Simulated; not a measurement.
**Cs2CoF6, settings compared**

The command:

```bash
dft run input.yaml --threads 1 --pin off --max-ram 2560MiB --backend cpu --events-out ev --progress --plain --runs-dir out
```

The input file (plane waves):

```yaml
crystal:
  lattice:
    - [0.0, 4.270073, 4.270073]
    - [4.270073, 0.0, 4.270073]
    - [4.270073, 4.270073, 0.0]
  atoms:
    - { symbol: F, position: [0.805, 0.195, 0.195] }
    - { symbol: F, position: [0.195, 0.805, 0.195] }
    - { symbol: F, position: [0.195, 0.805, 0.805] }
    - { symbol: F, position: [0.805, 0.195, 0.805] }
    - { symbol: F, position: [0.195, 0.195, 0.805] }
    - { symbol: F, position: [0.805, 0.805, 0.195] }
    - { symbol: Cs, position: [0.25, 0.25, 0.25] }
    - { symbol: Cs, position: [0.75, 0.75, 0.75] }
    - { symbol: Co, position: [0.0, 0.0, 0.0] }
  symmetry: { tolerance: 0.0003 }
kpoints:
  mp_grid: { grid: [4, 4, 4], shift: [0, 0, 0] }
magnetization:
  spin_polarized: false
scf:
  occupations: { method: fermi_dirac }
hamiltonian:
  pseudopotentials: { kind: paw }
  xc: pbe
basis:
  ecutwfc: 420
output:
  forces: true
  stress: true
  eigenvalues: true
  write_density: true
  write_potential: true
  elf: true
  volumetric_format: npy
```

Origin of the cell: a known structure type with other elements, at an estimated volume, so it need not be a known compound.

The smearing width isn't typed, so it takes its default of 0.1 eV.

Output of this run (shortened):

```
Pseudopotentials: kind: paw
Pseudopotential: F, paw, valence charge 7, recommended cutoff 420 eV (normal), F.paw
Pseudopotential: Cs, paw, valence charge 9, recommended cutoff 420 eV (normal), Cs.paw
Pseudopotential: Co, paw, valence charge 17, recommended cutoff 420 eV (normal), Co.paw
Functional definition: PBE
  exchange = pbe_x(kappa = kappa, mu = beta*pi^2/3)
  correlation = pbe_c(beta = beta)
Crystal: 9 atoms, lattice volume = 155.717 Å³
Basis set: ecut = 420 eV, 3071 PW (Γ), exchange–correlation on 90×90×90 points (8 copies of the dense FFT grid, shifted against one another)
Bands: 48, of which v1, the nominal top of the filled ones, is band 39 counted from 1 (38 counted from 0)
Symmetry: 48 space group operations
Space group: Fm-3m (ITA 225), of the structure as read, at distance tolerance 1.6e-3 Å
[… 7 lines left out …]
Initial density: superposition of atomic densities (neutral atoms: chi_scale 0, normalization atom), corrected by the library's trained network
Functional: x = pbe(κ = 0.804, μ = 0.219515), c = pbe(β = 0.066725)
SCF iter   1: F=—  HF=-21320.069518 eV  Δρ=2.59e-3  dr2=6.81e-3  defer=7
SCF iter   2: F=—  HF=-21320.069647 eV  Δρ=2.23e-3  dr2=6.82e-3  defer=7
SCF iter   3: F=—  HF=-21320.069269 eV  Δρ=1.84e-3  dr2=4.34e-3  defer=7
SCF iter   4: F=—  HF=-21320.069102 eV  Δρ=8.52e-4  dr2=9.31e-4  defer=7
SCF iter   5: F=—  HF=-21320.069022 eV  Δρ=5.18e-4  dr2=2.81e-4  defer=7
SCF iter   6: F=—  HF=-21320.068985 eV  Δρ=5.22e-5  dr2=3.78e-6  defer=7
SCF iter   7: F=—  HF=-21320.069178 eV  Δρ=2.11e-5  dr2=3.91e-7  defer=7
SCF iter   8: F=-21320.069178 eV  HF=-21320.069178 eV  Δρ=2.41e-6  dr2=5.72e-9
SCF 1 converged in 8 iterations: F = -21320.069178 eV  dr2 = 5.72e-9
SCF converged after 8 iterations
Free energy (F): -21320.069178 eV
Harris-Foulkes:  -21320.069178 eV  (|F-HF|=2.84e-9)
Internal energy: -21319.809179 eV  (E = F + TS)
E sigma→0 (E₀):  -21319.939179 eV
Entropy (-TS):   -0.259999 eV (-28.889 meV/atom)
Fermi energy:    4.394540 eV
--- Per-component energies (eV) ---
  E_band       = -777.943782
  E_kinetic    = 1992.543811
  E_local      = -11675.926051  (includes V_loc(G=0)·N_el)
  E_nonlocal   = 950.815887
  E_hartree    = 4972.343335
  E_xc         = -992.106397
  E_vxc        = -1079.550428  (∫ρ·V_xc dr)
  E_paw        = -12844.039611  (= ΣΔE_a)
  E_vpaw       = -910.528779  (= ΣTr[D̂ρ^β])
  E_aug_tail   = 0.012377  (compensation charges beyond the density's cutoff)
  E_ewald      = -3723.452531
  E_smearing   = -0.259999  (= −TS)
  Σ components = -21320.069178   (vs F -21320.069178, Δ=0.00e0)
--- Forces (eV/Å), atoms counted from 1 ---
  atom   1  F      4.597333     0.000000    -0.000000
  atom   2  F     -0.000000     4.597333     0.000000
  atom   3  F     -4.597333     0.000000     0.000000
  atom   4  F      0.000000    -4.597333    -0.000000
  atom   5  F     -0.000000    -0.000000     4.597333
  atom   6  F     -0.000000     0.000000    -4.597333
  atom   7  Cs    -0.000000     0.000000     0.000000
  atom   8  Cs    -0.000000    -0.000000    -0.000000
  atom   9  Co     0.000000    -0.000000    -0.000000
  max |Σ_I F_I| component: 3.55e-15 eV/Å
--- Stress (GPa, compression-positive) ---
       19.599211       0.000000      -0.000000
        0.000000      19.599211      -0.000000
        0.000000       0.000000      19.599211
  P = ⅓ Tr σ = 19.5992 GPa (195.992 kbar)
```

The same input was run again with these changes:

1. `scf.occupations.method` fermi_dirac → tetrahedron; `crystal.symmetry` { tolerance: 0.0003 } → { detect: false }; `hamiltonian.hubbard` default → { sites: [{ species: Co, l: d, u_eff: 3.0 }], double_counting: amf }
2. `total_charge` default → -1; `kpoints.mp_grid.grid` [4, 4, 4] → [3, 3, 3]; `hamiltonian.dispersion` default → d4
3. `scf.initial_density.chi_scale` default → 0.3
4. `magnetization` { spin_polarized: false } → default; `crystal.atoms[0].spin` default → 2.0; `scf.max_iter` default → 60; typed moments: F1 2

```json
{"run": "base", "end": "converged", "SCF iterations": "8", "P (GPa)": "19.60", "max force component (eV/Å)": "4.597", "moment (μB)": "–", "ΔE(σ→0) (meV/atom)": "0"}
{"run": "1", "end": "converged", "SCF iterations": "18", "P (GPa)": "19.52", "max force component (eV/Å)": "4.678", "moment (μB)": "–", "ΔE(σ→0) (meV/atom)": "–"}
{"run": "2", "end": "converged", "SCF iterations": "9", "P (GPa)": "–", "max force component (eV/Å)": "6.045", "moment (μB)": "–", "ΔE(σ→0) (meV/atom)": "–"}
{"run": "3", "end": "converged", "SCF iterations": "16", "P (GPa)": "19.60", "max force component (eV/Å)": "4.597", "moment (μB)": "–", "ΔE(σ→0) (meV/atom)": "0.00"}
{"run": "4", "end": "input refused", "SCF iterations": "0", "P (GPa)": "–", "max force component (eV/Å)": "–", "moment (μB)": "–", "ΔE(σ→0) (meV/atom)": "–"}
```

Energies are compared only where functional, datasets, charge and starting cell are the same.

Not properties of the system: run 2 (too coarse or loose: `kpoints.mp_grid.grid` = [3, 3, 3]).

Caveats of the base run: no spin polarisation, so a magnetic state may lie lower; the k mesh is coarse if the cell is a metal.

Run 1: forces and stress under tetrahedra may miss the slope of the energy.
Run 2: charged cell with a uniform background, whose pressure depends on convention.

Time of the base run: 5.4 s on 1 thread of Arm Neoverse V1 (shared host), peak memory 0.43 GiB, from the program's own first density.
